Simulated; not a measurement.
Relaxed sheet of BN (a trial structure of the honeycomb type):

```yaml
crystal:
  lattice:
    - [2.50884, 0.00000, 0.00000]
    - [-1.25442, 2.17272, 0.00000]
    - [0.00000, 0.00000, 28.00000]
  periodic: [true, true, false]
  atoms:
    - { symbol: B, position: [0.33333, 0.66667, 0.50000] }
    - { symbol: N, position: [0.66667, 0.33333, 0.50000] }
```

These are results of an electronic-structure code, DFT PBE+D3(BJ), scalar-relativistic, plane waves, PAW, not measurements. Plane waves to 420 eV, a k mesh through Γ of 12×12×1 on the computed 2-atom cell and Gaussian smearing (0.02 eV); no spin polarisation. No periodic images along c.

Atoms relax at each strain; stress is positive in compression. Unstrained: gap 4.68 eV, thickness 0.000 Å.

Q: Which strain in the plane gives ΔE (meV/cell) = 20.5, σxx (N/m) = 6.13, σyy (N/m) = 1.40?

A: Strain along x (y held) of -2 %. Stress that grows in proportion gives ΔE = ½σεA, with A = 5.45 Å² unstrained, so ε is about -2.0 %; positive stress means squeezing. The gap is then 4.66 eV.

Timing: 4 of the runs behind this (inputs of 2 atoms) needed 12 to 32 s of wall time each, on one thread of Intel Xeon at 2.5 GHz (Skylake/Cascade Lake), where recorded. Some hosts were shared, so the times are rough. The program was a development build.
